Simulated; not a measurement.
Competing defect configurations in cubic perovskite SrHfO3, charge +1

Calculated with an electronic-structure code (density functional theory, PAW, plane waves); no spin–orbit coupling unless a column names it. Supercell Sr8NaHf8O24, charge +1, a = 8.211 Å, b = 8.211 Å, c = 8.211 Å, α = 90.00°, β = 90.00°, γ = 90.00°, the single k point (¼, ¼, ¼) without its symmetry partners. All starts hold the same atoms, so total energies compare directly. Each was relaxed with PBEsol in a fixed cell; other functionals are single points on PBEsol atoms.

Starts (places in fractions of the cell):
- start 1: Na started on a Hf site and Hf started in the widest void, 2.90 Å apart on the ideal sites at (0.250, 0.250, 0.250; 0.500, 0.250, 0.500)
- start 2: Na started on an O site and O started in the widest void, 2.05 Å apart on the ideal sites at (0.250, 0.250, 0.500; 0.250, 0.500, 0.500)
- start 3: Na started at a second open point at (0.250, 0.500, 0.500)
- start 4: Na started midway between two neighbours at (0.375, 0.375, 0.500)
- start 5: Na started in the widest void at (0.500, 0.750, 0.500)
- start 6: an added Na started as a split pair with a Hf atom at (0.250, 0.250, 0.250)

Task: Which start is likely to end lowest, and by about how much?

Result: PBEsol: start 4, start 5 (one structure), by 0.04 eV over the next; HSE06: start 4, start 5 (one structure), by 0.07 eV over the next.

| start | PBEsol energy above the lowest (eV) | HSE06 energy above the lowest (eV) | moment (μB; PBEsol, HSE06) | nearest atoms at the end (Å) |
| --- | --- | --- | --- | --- |
| start 1 | 3.59 | 4.09 | 0 (no spin) | O 2.09, O 2.09, O 2.18, O 2.34 |
| start 2 | 0.04 | 0.07 | 0 (no spin) | O 2.15, O 2.15, O 2.20, O 2.30 |
| start 3 | 0.04 | 0.07 | 0 (no spin) | O 2.15, O 2.15, O 2.20, O 2.30 |
| start 4 | 0.00 | 0.00 | 0 (no spin) | O 2.19, O 2.19, O 2.34, O 2.35 |
| start 5 | 0.00 | 0.00 | 0 (no spin) | O 2.19, O 2.19, O 2.34, O 2.35 |
| start 6 | 0.04 | 0.07 | 0 (no spin) | O 2.15, O 2.15, O 2.20, O 2.30 |

The functionals agree on the lowest. By HSE06 the Boltzmann weight of the second against the lowest is about 0.5 at 1000 K, before site counts and vibrations. In start 2, start 6 an atom moved over 1.2 Å, so the end is another structure than the start's name says.

Nearest atoms count from the first placed atom, else from the first vacant site. Each end is a point of small forces, not tested as a minimum, and a lower structure may exist that no start reached. The ideal cubic host may itself distort, and open points of one kind can be equal by symmetry.

Cost: 12 timed runs behind this (inputs of 41 atoms) needed 8.4 to 17 s of wall time each (median 14 s), on one NVIDIA GB300 GPU, with 8 threads of Arm Neoverse V2. Among them: PBEsol relaxation (4 runs), 8.4 to 17 s each; HSE06 single point (6 runs), 13 to 15 s each. Launch command: `dft run in.yaml --threads 8 --pin off --max-ram 118750MiB --runs-dir r --events-out ev --progress --plain --backend cuda --devices 0,`. Each time covers all that its run computed. The machines were shared with other jobs. The program was a development build.
